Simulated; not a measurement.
Kick test of a cell of ScGa2N3

The cell was found from a structure generator's guess, not taken from experiment.

The calculation used DFT PBE, scalar-relativistic, plane waves, PAW. Cutoff 420 eV; k points 12×12×4 on the computed 6-atom cell (Γ-centred); Gaussian smearing, width 0.02 eV; no spin polarisation.

The cell below (6 atoms, space group P-3m1 (No. 164)) is relaxed within its symmetry.

```cif
data_structure
_symmetry_space_group_name_H-M 'P 1'
_symmetry_Int_Tables_number 1
_cell_length_a 3.0983
_cell_length_b 3.0983
_cell_length_c 7.4532
_cell_angle_alpha 90.000
_cell_angle_beta 90.000
_cell_angle_gamma 120.000
_cell_volume 61.96
loop_
_atom_site_label
_atom_site_type_symbol
_atom_site_fract_x
_atom_site_fract_y
_atom_site_fract_z
_atom_site_occupancy
Sc1 Sc 0.00000 0.00000 0.00000 1
Ga1 Ga 0.33333 0.66667 0.66502 1
Ga2 Ga 0.66667 0.33333 0.33498 1
N1 N 0.66667 0.33333 0.82586 1
N2 N 0.00000 0.00000 0.50000 1
N3 N 0.33333 0.66667 0.17414 1
```

For the test a repeat of it with 12 atoms (edges 3.10, 5.37, 7.45 Å) was strained at random (σ = 1.5 % a component), the atoms were moved at random (σ = 0.05 Å), and all was relaxed again on a coarse 4×4×2 mesh (in the run’s order of axes) with 0.10 eV smearing, with no symmetry imposed.

Question: Is the structure stable against such a distortion?

Answer: It returns, within 1 meV/atom of the unmoved cell on that mesh and with the same symmetry when read at 0.1 Å (C2 at 0.01 Å, so small strains and shifts remain). No instability shows in this cell; modes of other wave vectors, which need another repeat, aren't tested.

Wall-clock times, where recorded: PBE single point (12 atoms), 8.1 s; PBE cell relaxation (2 runs, 6 to 12 atoms), 23 to 79 s each. They ran on one thread of Arm Neoverse V2. Launch command: `dft run input.yaml --threads 1 --pin off --max-ram 2560MiB --backend cpu --events-out ev --progress --plain --runs-dir out`. The times give a sense of scale, and aren't a controlled comparison. The hosts were shared, so the times are rough. The program was a development build.
